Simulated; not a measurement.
## Two states of Ba₂YRuO₅

```
CELL_PARAMETERS angstrom
0.00498 4.00385 4.04795
4.12537 -0.06850 4.12143
4.17756 4.12953 -0.12069
ATOMIC_POSITIONS crystal
O 0.73719 0.26736 0.26956
O 0.27557 0.74527 0.25767
O 0.71264 0.29316 0.71039
O 0.26691 0.26934 0.70172
O 0.73652 0.70718 0.27668
Ba 0.24799 0.25101 0.23422
Ba 0.76707 0.76456 0.73904
Y 0.00887 0.00379 0.01761
Ru 0.51116 0.45622 0.49340
```

The numbers come from plane-wave PAW DFT: r2SCAN, with U_eff = 1.84 eV on atom 9 d, V = 1.33 eV between Ru d and O p within 2.065 Å (all-electron-ortho-atomic projectors), 500 eV, 4×4×4 (shifted by 0, 0.5, 0 steps) k points, fermi-dirac occupations (width 0.1 eV). Nothing was relaxed.

State A: no moments (no spin polarisation). State B: Ru9 up (collinear spin).

Which state is lower, and how do they differ?

State B is lower by 84.3 meV an atom at zero smearing; in free energy at this smearing B lies -79.2 meV an atom from A.

```json
{"state": "A", "free energy (meV/atom)": "79.2", "largest moment in a small sphere (μB)": "0.00", "net moment (μB/cell)": "0.00", "gap on mesh (eV)": "metal", "pressure (GPa)": "15.8", "largest force (eV/Å)": "10.12"}
{"state": "B", "free energy (meV/atom)": "0.0", "largest moment in a small sphere (μB)": "0.91", "net moment (μB/cell)": "2.79", "gap on mesh (eV)": "metal", "pressure (GPa)": "16.7", "largest force (eV/Å)": "10.11"}
```

Origin: a cell with a point defect, so it need not be a known compound. Caveats: the k mesh is coarse if the cell is a metal; atoms or cell far from equilibrium; odd electron count without spin polarisation, so a magnetic state may lie lower; the Fermi level lies in a narrow band between gaps, which spin or distortion may split.

Cost: of two timed runs behind this (inputs of 9 atoms), the shorter took 25 s of wall time and the longer 95 s, on 2 threads (processor not recorded). The program was a development build.
